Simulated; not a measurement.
input.yaml

```yaml
crystal:
  lattice:
    - [3.4390933842, 0.0, 0.0]
    - [-1.7195466921, 2.9783422367, 0.0]
    - [0.0, 0.0, 10.9688021878]
  atoms:
    - { symbol: Sc, position: [0.0, 0.0, 0.0] }
    - { symbol: Sc, position: [0.0, 0.0, 0.5] }
    - { symbol: Sc, position: [0.3333333333, 0.6666666667, 0.25] }
    - { symbol: Sc, position: [0.6666666667, 0.3333333333, 0.75] }
hamiltonian:
  xc: r2scan
  pseudopotentials:
    kind: paw
    paw:
      Sc: "pseudopotentials/Sc.paw"
basis:
  ecutwfc: 500
  fft_grid_basis: typed
kpoints:
  mp_grid: { grid: [12, 12, 4], shift: [0, 0, 0] }
magnetization:
  spin_polarized: false
scf:
  occupations: { method: fermi_dirac, width: 0.1 }
  lower_state_search: "off"
output:
  stress: true
```

and its output:

```
Engine: dft, x86_64-unknown-linux-gnu
Pseudopotentials: kind: paw
Pseudopotential: Sc, paw, valence charge 11, recommended cutoff 500 eV (meta_gga) 
Functional definition: r2SCAN
  parameter k0 = 0.174
  parameter k1 = 0.065
  parameter a1 = 4.9479
  exchange = r2scan_x(k0 = k0, k1 = k1, a1 = a1)
  correlation = r2scan_c
Crystal: 4 atoms, lattice volume = 112.351 Å³
Basis set: ecut = 500 eV, 2823 PW (Γ), exchange–correlation on 108×108×320 points (64 copies of the dense FFT grid, shifted against one another)
Bands: 27, of which v1, the nominal top of the filled ones, is band 22 counted from 1 (21 counted from 0)
Symmetry: 24 space group operations
Space group: P63/mmc (ITA 194), of the structure as read, at distance tolerance 4.8e-5 Å
k-points: 57 of 576
Non-local potential: Sc, projectors of the file, l = 0: 3, l = 1: 2, l = 2: 3, l = 3: 1
PAW form: soft (Blöchl's): semilocal exchange-correlation on the pseudo side does not see the compensation charge
PAW frozen core: Sc, regenerated for the run's functional (the file was generated under x = pbe(κ = 0.804, μ = 0.2195149727645171), c = pbe(β = 0.06672455060314922))
PAW one-centre angular grid: Sc, 590 points (default); XC on 160 Gauss nodes
Initial density: superposition of atomic densities (neutral atoms: chi_scale 0, normalization atom), corrected by the library's trained network
Initial wavefunctions: pseudopotential atomic-orbital guess
Functional: x = r2scan, c = r2scan; τ floored in thin density (d = 2e-4 eV/Å³)
SCF iter   1: F=-8562.019130 eV  HF=-8562.080069 eV  |F-HF|=6.09e-2  |Δ(HF+E_count)|=         —  Δρ=1.13e-2  dr2=1.62e-1  dr2_τ=6.10e-3  ethr=1.77e-3  ⟨swp⟩=3.9  Hψ=13533  notcnv=0
automatic band count: the SCF goes on with 32 bands, as 27 were too few: the levels above may hold too much charge
SCF iter   2: F=-8562.081234 eV  HF=-8562.098661 eV  |F-HF|=1.74e-2  |Δ(HF+E_count)|=   1.86e-2  Δρ=4.81e-3  dr2=3.35e-2  dr2_τ=1.03e-3  ethr=3.68e-4  ⟨swp⟩=3.0  Hψ=4226  notcnv=0
SCF iter   3: F=-8562.092536 eV  HF=-8562.092008 eV  |F-HF|=5.28e-4  |Δ(HF+E_count)|=   6.65e-3  Δρ=1.33e-3  dr2=2.03e-3  dr2_τ=1.70e-4  ethr=7.62e-5  ⟨swp⟩=3.0  Hψ=3661  notcnv=0
SCF iter   4: F=-8562.091771 eV  HF=-8562.092862 eV  |F-HF|=1.09e-3  |Δ(HF+E_count)|=   8.55e-4  Δρ=6.58e-4  dr2=1.32e-3  dr2_τ=4.45e-5  ethr=4.61e-6  ⟨swp⟩=2.6  Hψ=3138  notcnv=0
SCF iter   5: F=-8562.092796 eV  HF=-8562.092780 eV  |F-HF|=1.60e-5  |Δ(HF+E_count)|=   8.18e-5  Δρ=1.87e-4  dr2=4.18e-5  dr2_τ=1.23e-6  ethr=2.99e-6  ⟨swp⟩=1.8  Hψ=2218  notcnv=0
SCF iter   6: F=-8562.092799 eV  HF=-8562.092799 eV  |F-HF|=6.70e-7  |Δ(HF+E_count)|=   1.90e-5  Δρ=6.33e-5  dr2=5.21e-6  dr2_τ=1.35e-7  ethr=9.50e-8  ⟨swp⟩=3.0  Hψ=3478  notcnv=0
SCF iter   7: F=-8562.092800 eV  HF=-8562.092800 eV  |F-HF|=1.11e-9  |Δ(HF+E_count)|=   9.88e-7  Δρ=1.34e-5  dr2=2.55e-7  dr2_τ=1.02e-8  ethr=1.18e-8  ⟨swp⟩=2.1  Hψ=2146  notcnv=0
SCF iter   8: F=-8562.092800 eV  HF=-8562.092800 eV  |F-HF|=3.26e-9  |Δ(HF+E_count)|=   9.69e-8  Δρ=2.33e-6  dr2=1.31e-8  dr2_τ=2.19e-10  ethr=2.27e-10  ⟨swp⟩=3.8  Hψ=4806  notcnv=0
SCF 1 converged in 8 iterations: F = -8562.092800 eV  dr2 = 1.31e-8
SCF converged after 8 iterations
Free energy (F): -8562.092800 eV
Harris-Foulkes:  -8562.092800 eV  (|F-HF|=3.26e-9)
Internal energy: -8561.831173 eV  (E = F + TS)
E sigma→0 (E₀):  -8561.961987 eV
Entropy (-TS):   -0.261627 eV (-65.407 meV/atom)
Fermi energy:    7.902817 eV
--- Per-component energies (eV) ---
  E_band       = -792.810128
  E_kinetic    = 1031.644432
  E_local      = -3569.187597  (includes V_loc(G=0)·N_el)
  E_nonlocal   = 325.247935
  E_hartree    = 1212.934562
  E_xc         = -396.301731
  E_vxc        = -560.069593  (∫ρ·V_xc dr)
  E_paw        = -3854.485961  (= ΣΔE_a)
  E_vpaw       = -483.443175  (= ΣTr[D̂ρ^β])
  E_aug_tail   = 0.000020  (compensation charges beyond the density's cutoff)
  E_vtau       = 37.131679  (kinetic-family band-sum trace: ∫τ·v_τ [+ j·A + Jᵃ·Aᵃ] dr)
  E_ewald      = -3310.728865
  E_core_change = -0.953968  (= ΣΔE_core)
  E_smearing   = -0.261627  (= −TS)
  E_closure    = -0.000000  (closes the sum)
  Σ components = -8562.092800   (vs F -8562.092800, Δ=0.00e0)
--- Stress (GPa, compression-positive) ---
       -5.179742       0.000000       0.000000
       -0.000000      -5.179742       0.000000
        0.000000       0.000000      -4.955886
  P = ⅓ Tr σ = -5.1051 GPa (-51.051 kbar)
```

Launched by

```sh
dft run input.yaml --threads 1 --pin off --max-ram 3584MiB --backend cpu --events-out ev --progress --plain --runs-dir out
```

On 1 thread of Intel(R) Xeon(R) Platinum 8259CL CPU @ 2.50GHz (Skylake/Cascade Lake) (shared host) this took about 33 s of wall time and 33 s of CPU time.
